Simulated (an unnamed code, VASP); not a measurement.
# GaP (GaP(110)) in two plane-wave programs

Wanted: the spread between two codes on one cell, functional and k mesh. The structure shown is the end of the VASP relaxation below.

Program: the unnamed code. Level of theory: plane waves, with VASP 6.6.1 beside it; single point at PBE and band structure at PBE. Results are calculated unless marked as measured.

**1. Set-up**

The cell holds 18 atoms: 9 Ga and 9 P. Its edges and angles: a = 3.757 Å, b = 5.313 Å, c = 32.059 Å, α = 90.0°, β = 90.0°, γ = 90.0°. It derives from GaP. As first built, before any earlier steps moved the atoms (in the runner's words): 9 layers, strained by -4 % in the plane. Vacuum lies along c.

**2. VASP: relaxation, PBE**

This run makes the geometry at which the two programs are then compared.

Lines of VASP's logs that name or quote its potential files are left out.

Contents of INCAR:

```
SYSTEM = GaP
PREC = Normal
ENCUT = 320
EDIFF = 1E-05
NELM = 120
ISMEAR = 0
SIGMA = 0.03
LREAL = Auto
ALGO = Fast
GGA = PE
NBANDS = 54
LORBIT = 11
LWAVE = .FALSE.
LCHARG = .FALSE.
KPAR = 2
NCORE = 2
IBRION = 2
NSW = 60
ISIF = 2
EDIFFG = -0.03
POTIM = 0.4
MAXMIX = 40
IDIPOL = 3
LDIPOL = .TRUE.
DIPOL = 0.5 0.5 0.5
```

Contents of POSCAR:

```
GaP
1.0
    3.7565409429      0.0000000000      0.0000000000
    0.0000000000      5.3125511491      0.0000000000
    0.0000000000      0.0000000000     32.0594733184
Ga P
9 9
Direct
    0.0000000000      0.0000000000      0.2495362300
    0.5000000000      0.5000000000      0.3121521700
    0.0000000000      0.0000000000      0.3747681100
    0.5000000000      0.5000000000      0.4373840600
    0.0000000000      0.0000000000      0.5000000000
    0.5000000000      0.5000000000      0.5626159400
    0.0000000000      0.0000000000      0.6252318900
    0.5000000000      0.5000000000      0.6878478300
    0.0000000000      0.0000000000      0.7504637700
    0.0000000000      0.7500000000      0.3121521700
    0.5000000000      0.2500000000      0.2495362300
    0.0000000000      0.7500000000      0.4373840600
    0.5000000000      0.2500000000      0.3747681100
    0.0000000000      0.7500000000      0.5626159400
    0.5000000000      0.2500000000      0.5000000000
    0.0000000000      0.7500000000      0.6878478300
    0.5000000000      0.2500000000      0.6252318900
    0.5000000000      0.2500000000      0.7504637700
```

Contents of KPOINTS:

```
Automatic mesh
0
Gamma
6 5 1
0 0 0
```

The projector-augmented-wave data sets are Ga and P (PBE family, release 64).

Launch:

```bash
mpirun -np 4 vasp_std
```

Numbers of over 12 decimals in the logs are rounded to 6 here.

What it wrote:

```text
[banner, memory and clock lines left out]
running    4 mpi-ranks, on    1 nodes
 distrk:  each k-point on    2 cores,    2 groups
 distr:  one band on    2 cores,    1 groups

 POSCAR found type information on POSCAR GaP
 POSCAR found :  2 types and      18 ions
 LDA part: xc-table for (Slater+PW92), standard interpolation
 POSCAR, INCAR and KPOINTS ok, starting setup
 FFT: planning ... GRIDC
 FFT: planning ... GRID_SOFT
 FFT: planning ... GRID
 WAVECAR not read
 entering main loop
       N       E                     dE             d eps       ncg     rms          rms(c)
DAV:   1     0.293923574910E+03    0.29392E+03   -0.19424E+04  1296   0.704E+02
DAV:   2    -0.473979679317E+02   -0.34132E+03   -0.32905E+03  1712   0.158E+02
DAV:   3    -0.802860306715E+02   -0.32888E+02   -0.32447E+02  1552   0.503E+01
DAV:   4    -0.815862193296E+02   -0.13002E+01   -0.12958E+01  1840   0.113E+01
DAV:   5    -0.816227299814E+02   -0.36511E-01   -0.36490E-01  1752   0.185E+00    0.156E+01
RMM:   6    -0.784788334046E+02    0.31439E+01   -0.39991E+00  1296   0.451E+00    0.928E+00
RMM:   7    -0.781015059057E+02    0.37733E+00   -0.48735E+00  1296   0.495E+00    0.273E+00
RMM:   8    -0.779975177220E+02    0.10399E+00   -0.89445E-01  1297   0.252E+00    0.696E-01
RMM:   9    -0.779677102384E+02    0.29807E-01   -0.82745E-02  1326   0.894E-01    0.296E-01
RMM:  10    -0.779699193168E+02   -0.22091E-02   -0.25962E-02  1574   0.415E-01    0.230E-01
RMM:  11    -0.779695610754E+02    0.35824E-03   -0.38198E-03  1304   0.176E-01    0.708E-02
RMM:  12    -0.779700589944E+02   -0.49792E-03   -0.12489E-03  1390   0.101E-01    0.510E-02
RMM:  13    -0.779703918705E+02   -0.33288E-03   -0.33270E-04  1359   0.481E-02    0.216E-02
RMM:  14    -0.779706327745E+02   -0.24090E-03   -0.16784E-04  1194   0.315E-02    0.146E-02
RMM:  15    -0.779707861925E+02   -0.15342E-03   -0.70711E-05  1028   0.183E-02    0.113E-02
RMM:  16    -0.779708750507E+02   -0.88858E-04   -0.31007E-05   948   0.124E-02    0.119E-02
RMM:  17    -0.779709372809E+02   -0.62230E-04   -0.21872E-05   918   0.101E-02    0.655E-03
RMM:  18    -0.779709458150E+02   -0.85341E-05   -0.10787E-05   874   0.598E-03
   1 F= -.77970946E+02 E0= -.77970946E+02  d E =-.779709E+02
[... from here on, the cycles between the ionic steps are left out ...]
   2 F= -.78425564E+02 E0= -.78425564E+02  d E =-.454619E+00
   3 F= -.78647239E+02 E0= -.78647239E+02  d E =-.676293E+00
   9 F= -.79415620E+02 E0= -.79415620E+02  d E =-.305229E-01
  10 F= -.79431027E+02 E0= -.79431027E+02  d E =-.154064E-01
  11 F= -.79432831E+02 E0= -.79432831E+02  d E =-.172110E-01
  12 F= -.79432959E+02 E0= -.79432959E+02  d E =-.173386E-01
  13 F= -.79438244E+02 E0= -.79438244E+02  d E =-.528565E-02
  14 F= -.79438724E+02 E0= -.79438724E+02  d E =-.576506E-02
  15 F= -.79440697E+02 E0= -.79440697E+02  d E =-.197289E-02
  16 F= -.79441439E+02 E0= -.79441439E+02  d E =-.271531E-02
  17 F= -.79442821E+02 E0= -.79442821E+02  d E =-.138222E-02
  18 F= -.79443756E+02 E0= -.79443756E+02  d E =-.231668E-02
  19 F= -.79443878E+02 E0= -.79443878E+02  d E =-.243928E-02
 curvature:  -5.19 expect dE=-0.382E-02 dE for cont linesearch -0.111E-04
 trial: gam= 0.27033 g(F)=  0.736E-03 g(S)=  0.000E+00 ort = 0.959E-04 (trialstep = 0.159E+01)
 search vector abs. value=  0.110E-02
 bond charge predicted
       N       E                     dE             d eps       ncg     rms          rms(c)
DAV:   1    -0.794446696829E+02   -0.79507E-03   -0.23222E-02  1320   0.463E-01    0.821E-02
RMM:   2    -0.794450081276E+02   -0.33844E-03   -0.19900E-03  1297   0.143E-01    0.169E-01
RMM:   3    -0.794447991205E+02    0.20901E-03   -0.39471E-04  1312   0.652E-02    0.651E-02
RMM:   4    -0.794447997600E+02   -0.63954E-06   -0.20834E-04  1314   0.413E-02    0.288E-02
RMM:   5    -0.794448073685E+02   -0.76085E-05   -0.58774E-05  1203   0.248E-02
  20 F= -.79444807E+02 E0= -.79444807E+02  d E =-.928882E-03
 trial-energy change:   -0.000929  1 .order   -0.000886   -0.001209   -0.000563
 step:   2.4460(harm=  2.9703)  dis= 0.00554  next Energy=   -79.444967 (dE=-0.109E-02)
 reached required accuracy - stopping structural energy minimisation
```

Parts of OUTCAR (step 2):

```text
ion  position               nearest neighbor table
   1  0.000  0.000  0.250-  11 2.30  11 2.30  10 2.41
   2  0.500  0.500  0.312-  10 2.30  10 2.30  13 2.41  11 2.41
   3  0.000  0.000  0.375-  13 2.30  13 2.30  10 2.41  12 2.41
   4  0.500  0.500  0.437-  12 2.30  12 2.30  15 2.41  13 2.41
   5  0.000  0.000  0.500-  15 2.30  15 2.30  12 2.41  14 2.41
   6  0.500  0.500  0.563-  14 2.30  14 2.30  15 2.41  17 2.41
   7  0.000  0.000  0.625-  17 2.30  17 2.30  16 2.41  14 2.41
   8  0.500  0.500  0.688-  16 2.30  16 2.30  18 2.41  17 2.41
   9  0.000  0.000  0.750-  18 2.30  18 2.30  16 2.41
  10  0.000  0.750  0.312-   2 2.30   2 2.30   3 2.41   1 2.41
  11  0.500  0.250  0.250-   1 2.30   1 2.30   2 2.41
  12  0.000  0.750  0.437-   4 2.30   4 2.30   5 2.41   3 2.41
  13  0.500  0.250  0.375-   3 2.30   3 2.30   2 2.41   4 2.41
  14  0.000  0.750  0.563-   6 2.30   6 2.30   5 2.41   7 2.41
  15  0.500  0.250  0.500-   5 2.30   5 2.30   6 2.41   4 2.41
  16  0.000  0.750  0.688-   8 2.30   8 2.30   9 2.41   7 2.41
  17  0.500  0.250  0.625-   7 2.30   7 2.30   8 2.41   6 2.41
  18  0.500  0.250  0.750-   9 2.30   9 2.30   8 2.41

  LATTYP: Found a simple orthorhombic cell.
 ALAT       =     3.7565409429
 B/A-ratio  =     1.4142135624
 C/A-ratio  =     8.5343069078

 Subroutine GETGRP returns: Found  4 space group operations
 (whereof  4 operations were pure point group operations)

The static configuration has the point symmetry C_2v.

 Found     12 irreducible k-points:

   k-points           NKPTS =     12   k-points in BZ     NKDIM =     12   number of bands    NBANDS=     54

   dimension x,y,z NGX =    16 NGY =   24 NGZ =  140
   dimension x,y,z NGXF=    32 NGYF=   48 NGZF=  280

   ENCUT  =  320.0 eV  23.52 Ry    4.85 a.u.   5.48  7.75 46.76*2*pi/ulx,y,z

   NELECT =      72.0000    total number of electrons

 k-points in reciprocal lattice and weights: Automatic mesh
   0.00000000  0.00000000  0.00000000       0.033
   0.16666667  0.00000000  0.00000000       0.067
   0.33333333  0.00000000  0.00000000       0.067
   0.50000000  0.00000000  0.00000000       0.033
   0.00000000  0.20000000  0.00000000       0.067
   0.16666667  0.20000000  0.00000000       0.133
   0.33333333  0.20000000  0.00000000       0.133
   0.50000000  0.20000000  0.00000000       0.067
   0.00000000  0.40000000  0.00000000       0.067
   0.16666667  0.40000000  0.00000000       0.133
   0.33333333  0.40000000  0.00000000       0.133
   0.50000000  0.40000000  0.00000000       0.067

 dipolmoment           0.000000      0.000000      0.000000 electrons x Angstroem

 average (electrostatic) potential at core
       1 -17.6175       2 -17.3746       3 -17.3336       4 -17.3526       5 -17.3258
       6 -17.3526       7 -17.3336       8 -17.3746       9 -17.6175      10 -88.3818
      11 -88.0083      12 -88.3054      13 -88.2920      14 -88.3054      15 -88.2958
      16 -88.3818      17 -88.2920      18 -88.0083

 E-fermi :   0.0775

 k-point     1 :       0.0000    0.0000    0.0000
  band No.  band energies     occupation
    ...
     32      -0.8018      2.00000
     33      -0.5195      2.00000
     34      -0.4640      2.00000
     35      -0.2177      2.00000
     36      -0.0964      2.00000
     37       0.9900      0.00000
     38       1.5191      0.00000
     39       1.6565      0.00000
     40       1.8679      0.00000
     41       1.9251      0.00000
    ...

 k-point     2 :       0.1667    0.0000    0.0000
  band No.  band energies     occupation
    ...
     32      -1.4979      2.00000
     33      -1.2847      2.00000
     34      -1.2021      2.00000
     35      -0.8826      2.00000
     36      -0.8743      2.00000
     37       1.1903      0.00000
     38       1.7728      0.00000
     39       1.9609      0.00000
     40       2.5744      0.00000
     41       2.6567      0.00000
    ...

 k-point     3 :       0.3333    0.0000    0.0000
  band No.  band energies     occupation
    ...
     32      -2.1161      2.00000
     33      -1.9419      2.00000
     34      -1.7213      2.00000
     35      -1.4448      2.00000
     36      -1.2240      2.00000
     37       1.1315      0.00000
     38       1.2790      0.00000
     39       1.8136      0.00000
     40       1.8741      0.00000
     41       2.2267      0.00000
    ...

  Total       15.9305010      9.7407671     -0.5440025      0.0000000      0.0000000      0.0000000
  in kB       39.8926038     24.3924884     -1.3622721      0.0000000      0.0000000      0.0000000
  external PRESSURE =      20.9742734 kB  Pullay stress =       0.0000000 kB

  energy-cutoff  :      320.00
  volume of cell :      639.81
      direct lattice vectors                 reciprocal lattice vectors
     3.756540943  0.000000000  0.000000000     0.266202343  0.000000000  0.000000000
     0.000000000  5.312551149  0.000000000     0.000000000  0.188233482  0.000000000
     0.000000000  0.000000000 32.059473318     0.000000000  0.000000000  0.031192028

 POSITION                                       TOTAL-FORCE (eV/Angst)
 -----------------------------------------------------------------------------------
      0.00000      0.29067      8.39110         0.000000      0.019104      0.011947
      1.87827      2.53399      9.88790        -0.000000      0.008147      0.016711
      0.00000      5.22891     12.04493         0.000000     -0.006978     -0.023018
      1.87827      2.56575     13.99788        -0.000000     -0.012565      0.022837
      0.00000      5.23526     16.02974         0.000000     -0.001742      0.000000
      1.87827      2.56575     18.06160        -0.000000     -0.012565     -0.022837
      0.00000      5.22891     20.01454         0.000000     -0.006978      0.023018
      1.87827      2.53399     22.17158        -0.000000      0.008147     -0.016711
      0.00000      0.29067     23.66838         0.000000      0.019104     -0.011947
      0.00000      3.93745     10.03845         0.000000     -0.004928     -0.018605
      1.87827      1.47403      7.72430         0.000000      0.001364      0.016162
      0.00000      3.95457     14.03317        -0.000000     -0.003108     -0.007039
      1.87827      1.31206     11.96764         0.000000      0.001539      0.011748
      0.00000      3.95457     18.02631        -0.000000     -0.003108      0.007039
      1.87827      1.31099     16.02974         0.000000     -0.003410      0.000000
      0.00000      3.93745     22.02102        -0.000000     -0.004928      0.018605
      1.87827      1.31206     20.09184         0.000000      0.001539     -0.011748
      1.87827      1.47403     24.33517         0.000000      0.001364     -0.016162
 -----------------------------------------------------------------------------------
    total drift:                                0.000000      0.081610      0.000009

  FREE ENERGIE OF THE ION-ELECTRON SYSTEM (eV)
  ---------------------------------------------------
  free  energy   TOTEN  =       -79.4448073685 eV

  energy  without entropy=      -79.4448073685  energy(sigma->0) =      -79.44480737

 reached required accuracy - stopping structural energy minimisation

 vacuum level on the upper side and lower side of the slab         4.762         4.762

 total charge
# of ion       s       p       d       tot
------------------------------------------
    1        1.138   1.109   0.137   2.384
    2        1.070   1.252   0.167   2.490
    3        1.076   1.292   0.172   2.540
    4        1.074   1.282   0.171   2.527
    5        1.075   1.300   0.174   2.549
    6        1.074   1.282   0.171   2.527
    7        1.076   1.292   0.172   2.540
    8        1.070   1.252   0.167   2.490
    9        1.138   1.109   0.137   2.384
   10        1.027   1.528   0.000   2.555
   11        1.077   1.426   0.000   2.502
   12        1.023   1.538   0.000   2.561
   13        1.025   1.524   0.000   2.550
   14        1.023   1.538   0.000   2.561
   15        1.024   1.531   0.000   2.555
   16        1.027   1.528   0.000   2.555
   17        1.025   1.524   0.000   2.550
   18        1.077   1.426   0.000   2.502
--------------------------------------------------
tot         19.122  24.733   1.469  45.324

[... 3 further parts left out ...]
```

(Continued in part 2 of 3.)

[Lines on the potential files, build, host, timing and source positions are cut from VASP's logs without a mark.]

[Logs are printed without paths, hosts, clocks, repeated set-up lines and the standing remarks that a program may print on its own settings, such as how far it seeks lower states.]

[Hosts, paths, dates, database ids (printed as entryN), source tags and the programs' standing remarks are cut or masked in the printed files.]
